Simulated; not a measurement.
# Notes on YPd2

```xyz
3
Lattice="-0.0433 4.1689 -0.0644 4.1193 -0.0433 -0.0883 2.1453 2.1410 -4.9759" Properties=species:S:1:pos:R:3 pbc="T T T"
Pd    2.1712    4.2393   -2.5128
Pd    4.2176    2.0479   -2.7489
Y     4.0110   -0.0223   -0.0886
```

Single point with PBE, no spin polarisation. Cutoff 420 eV, PAW datasets, 5×5×4 (shifted by 0.5, 0, 0 steps) k mesh, fermi-dirac filling (width 0.1 eV).

Stress: The pressure is -12.4 GPa (compression positive), so with the atoms held at these fractions the cell would first shrink. The principal stresses -15.9, -11.1, -10.2 GPa differ, so its shape would change too.
Electronic structure: It is a metal, with about 2.2 states/eV a cell as the mean within 0.25 eV of the Fermi level.
Formation energy: -0.24 eV an atom against the elements' usual phases (free molecules for gases, crystals otherwise, with no correction for O₂ or N₂), so it is bound against them; other compounds may still compete. Relaxing would lower it.
Contacts: Pd–Pd at 2.83 Å: least valence density 0.26 e/Å³ and ELF 0.22 there. Pd–Y at 2.97 Å: least valence density 0.20 e/Å³ and ELF 0.17 there. Both are smooth PAW fields, read partly inside the augmentation spheres.
Forces: The largest is on Pd1: 0.32 eV/Å, components (-0.21, -0.14, -0.19). It makes 136° with the line to a nearest neighbour, Pd2 at 2.83 Å, pointing away from it.

Origin: a strained cell with displaced atoms, so it need not be a known compound. Caveats: the k mesh is coarse if the cell is a metal.

Cost: the run behind this (3 atoms in its input) took 29 s of wall time on 2 threads (processor not recorded). Command: `dft run input.yaml --threads 2 --pin off --max-ram 2560MiB --backend cpu --events-out ev --progress --plain --runs-dir out`. The program was a development build.
